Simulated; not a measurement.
All numbers below come from DFT PBE, scalar-relativistic, plane waves, PAW. All cells share a 420 eV cutoff and Γ-centred k meshes spaced at most about 0.3 Å⁻¹ (about 0.25 or finer for metals, 2π included). No spin polarisation.

All energies are static (0 K, no zero-point motion).

Two relaxed structures of Lu3Sc2O:

A. Space group I4/mmm (No. 139), tetragonal, a = 5.573 Å, c = 9.751 Å. Lu on a site of symmetry mmm is surrounded by 2 Lu at 2.79 Å, 2 O at 2.79 Å, 4 Sc at 3.44 Å and 4 Lu at 3.94 Å; Lu on a site of symmetry 4/mmm has 4 Lu at 2.79 Å and 2 Sc at 2.87 Å; Sc is surrounded by 1 O at 2.01 Å, 1 Lu at 2.87 Å and 4 Lu at 3.44 Å; around O lie 2 Sc at 2.01 Å and 4 Lu at 2.79 Å.

B. Space group P4/mmm (No. 123), tetragonal, a = 3.146 Å, c = 13.295 Å. Around Lu on a site of symmetry 4/mmm lie 4 Lu at 3.15 Å and 8 Sc at 3.39 Å; around Lu on a site of symmetry 4mm lie 4 O at 2.72 Å, 5 Lu at 3.11–3.15 Å and 4 Sc at 3.37 Å; around Sc lie 4 Sc at 3.15 Å and 8 Lu at 3.37–3.39 Å; around O lie 8 Lu at 2.72 Å and 4 O at 3.15 Å.

**Question.** Which would you expect to be lower, and how large is the difference?

**Answer.** B is lower, by 0.34 eV/atom. A has space group I4/mmm (No. 139), 25.2 Å³/atom and no gap on its mesh; B has space group P4/mmm (No. 123), 21.9 Å³/atom and no gap. Counting Lu or Sc atoms around O (for each partner element, those within 1.25 times its shortest distance or 1.15 times the sum of covalent radii, where it is the nearest in units of that sum or under 1.3; a plus sign parts groups by distance over the sum of covalent radii), A has O 2+4 and B has O 8. The denser one is the lower, and pressure would at first widen the difference. Both come from invented guesses.

A magnetic state wasn't ruled out in cells without spin, among them I4/mmm, P4/mmm. Cells relaxed within their symmetry can be saddle points.
